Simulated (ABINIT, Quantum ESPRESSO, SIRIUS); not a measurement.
## SiTe: programs and potentials compared

```
Si Te
1.0
     3.71434    0.00000    0.00000
    -1.85717    3.21671    0.00000
     0.00000    0.00000    4.97637
Si Te
1 1
Direct
  0.99202 0.99230 0.50271
  0.00033 0.98794 0.00241
```

The cell comes from a database or a generator and needn't be the stable form of this composition.

Atoms were shifted at random by some hundredths of an Å from the given cell, which wasn't relaxed again for these runs.

Alike in all runs: task single point; functional PBE; k mesh 8 × 8 × 6; occupations fermi-dirac, width 0.05 eV; no spin polarisation; no spin-orbit coupling. A missing gap at this level doesn't show that the real crystal is a metal. Pressure is positive in compression and, in plane waves, holds the error of the finite cutoff.

```csv
program and potentials,plane-wave cutoff (eV),notes,band gap (eV),pressure (GPa),largest force (eV/Å),energy over the undisturbed cell (meV/atom)
"Quantum ESPRESSO, SSSP 1.3 efficiency PBE",748,5 valence electrons an atom on average,no gap,1.46,0.064,-0.63
"SIRIUS, PseudoDojo 0.4.1 PBE standard (scalar relativistic)",1102,10 valence electrons an atom on average,no gap,1.13,0.065,-
"ABINIT, JTH PAW PBE v2.0",408,5 valence electrons an atom on average,?,?,?,?
```

Estimate from the other rows what the run with ABINIT, JTH PAW PBE v2.0 gave.

No band gap; pressure 1.42 GPa; largest force 0.064 eV/Å; energy over the undisturbed cell -0.59 meV/atom. The other rows, which needn't bracket it: pressure 1.13 to 1.46; largest force 0.064 to 0.065; energy over the undisturbed cell -0.63.

Wall times with 2 atoms in the input: PBE single point in Quantum ESPRESSO, 81 s on one thread of Arm Neoverse V2. The times give a sense of scale. The hosts were shared, so the times are rough. Quantum ESPRESSO was version 7.5.
